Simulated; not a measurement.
Input

```yaml
crystal:
  lattice:
    - [4.8364696089, 0.0, 0.0]
    - [-2.4182348044, 4.1885055459, 0.0]
    - [0.0, 0.0, 3.0134352854]
  atoms:
    - { symbol: Zr, position: [0.0, 1.0, 1.0] }
    - { symbol: Zr, position: [0.3333333333, 0.6666666667, 0.5] }
    - { symbol: Zr, position: [0.6666666667, 0.3333333333, 0.5] }
hamiltonian:
  xc: pbe
  pseudopotentials:
    kind: paw
    paw:
      Zr: "pseudopotentials/Zr.paw"
basis:
  ecutwfc: 420
  fft_grid_basis: typed
kpoints:
  mp_grid: { grid: [8, 8, 11], shift: [0, 0, 0] }
magnetization:
  spin_polarized: false
scf:
  occupations: { method: fermi_dirac, width: 0.1 }
  lower_state_search: "off"
output:
  stress: true
```

Terminal output

```
Engine: dft, x86_64-unknown-linux-gnu
Pseudopotentials: kind: paw
Pseudopotential: Zr, paw, valence charge 12, recommended cutoff 420 eV (normal) 
Functional definition: PBE
  parameter kappa = 0.804
  parameter beta = 0.06672455060314922
  exchange = pbe_x(kappa = kappa, mu = beta*pi^2/3)
  correlation = pbe_c(beta = beta)
Crystal: 3 atoms, lattice volume = 61.045 Å³
Basis set: ecut = 420 eV, 1163 PW (Γ)
Bands: 22, of which v1, the nominal top of the filled ones, is band 18 counted from 1 (17 counted from 0)
Symmetry: 24 space group operations
Space group: P6/mmm (ITA 191), of the structure as read, at distance tolerance 3.9e-5 Å
k-points: 60 of 704
Non-local potential: Zr, projectors of the file, l = 0: 3, l = 1: 2, l = 2: 2, l = 3: 2
PAW form: soft (Blöchl's): semilocal exchange-correlation on the pseudo side does not see the compensation charge
PAW one-centre angular grid: Zr, 590 points (default); XC on 64 Gauss nodes
Initial density: superposition of atomic densities (neutral atoms: chi_scale 0, normalization atom), corrected by the library's trained network
Initial wavefunctions: pseudopotential atomic-orbital guess
Functional: x = pbe(κ = 0.804, μ = 0.2195149727645171), c = pbe(β = 0.06672455060314922)
SCF iter   1: F=—  HF=-12551.215431 eV  |F-HF|=—  |Δ(HF+E_count)|=         —  Δρ=8.96e-3  dr2=1.26e-1  ethr=1.77e-3  ⟨swp⟩=4.1  Hψ=4737  notcnv=0
SCF iter   2: F=—  HF=-12551.207174 eV  |F-HF|=—  |Δ(HF+E_count)|=   8.26e-3  Δρ=6.43e-3  dr2=6.88e-2  ethr=3.51e-4  ⟨swp⟩=1.0  Hψ=1800  notcnv=0
SCF iter   3: F=—  HF=-12551.197199 eV  |F-HF|=—  |Δ(HF+E_count)|=   9.97e-3  Δρ=9.74e-4  dr2=3.76e-4  ethr=1.91e-4  ⟨swp⟩=2.0  Hψ=1714  notcnv=0
SCF iter   4: F=—  HF=-12551.197263 eV  |F-HF|=—  |Δ(HF+E_count)|=   6.39e-5  Δρ=2.92e-4  dr2=1.24e-4  ethr=1.04e-6  ⟨swp⟩=2.2  Hψ=2192  notcnv=0
SCF iter   5: F=—  HF=-12551.197243 eV  |F-HF|=—  |Δ(HF+E_count)|=   1.98e-5  Δρ=6.67e-5  dr2=2.45e-6  ethr=3.44e-7  ⟨swp⟩=2.0  Hψ=1601  notcnv=0
SCF iter   6: F=—  HF=-12551.197243 eV  |F-HF|=—  |Δ(HF+E_count)|=   5.44e-7  Δρ=1.68e-5  dr2=2.72e-7  ethr=6.81e-9  ⟨swp⟩=2.5  Hψ=2322  notcnv=0
SCF iter   7: F=-12551.197243 eV  HF=-12551.197243 eV  |F-HF|=8.59e-10  |Δ(HF+E_count)|=   9.52e-9  Δρ=4.50e-6  dr2=5.34e-9  ethr=2.78e-10  ⟨swp⟩=4.0  Hψ=4016  notcnv=0
SCF 1 converged in 7 iterations: F = -12551.197243 eV  dr2 = 5.34e-9
SCF converged after 7 iterations
Free energy (F): -12551.197243 eV
Harris-Foulkes:  -12551.197243 eV  (|F-HF|=8.59e-10)
Internal energy: -12551.106815 eV  (E = F + TS)
E sigma→0 (E₀):  -12551.152029 eV
Entropy (-TS):   -0.090427 eV (-30.142 meV/atom)
Fermi energy:    16.135328 eV
--- Per-component energies (eV) ---
  E_band       = -204.843921
  E_kinetic    = 1010.624982
  E_local      = -1699.392763  (includes V_loc(G=0)·N_el)
  E_nonlocal   = 243.472603
  E_hartree    = 530.788078
  E_xc         = -488.859233
  E_vxc        = -578.108061  (∫ρ·V_xc dr)
  E_paw        = -8863.469791  (= ΣΔE_a)
  E_vpaw       = -243.016783  (= ΣTr[D̂ρ^β])
  E_aug_tail   = 0.000075  (compensation charges beyond the density's cutoff)
  E_ewald      = -3284.270768
  E_smearing   = -0.090427  (= −TS)
  E_closure    = -0.000000  (closes the sum)
  Σ components = -12551.197243   (vs F -12551.197243, Δ=0.00e0)
--- Stress (GPa, compression-positive) ---
       15.149454       0.000000       0.000000
        0.000000      15.149454       0.000000
        0.000000       0.000000      15.283837
  P = ⅓ Tr σ = 15.1942 GPa (151.942 kbar)
```

Launched by

```sh
dft run input.yaml --threads 1 --pin off --max-ram 3584MiB --backend cpu --events-out ev --progress --plain --runs-dir out
```

On 1 thread of Intel(R) Xeon(R) Platinum 8259CL CPU @ 2.50GHz (Skylake/Cascade Lake) (shared host) this took about 6.9 s of wall time and 6.8 s of CPU time.
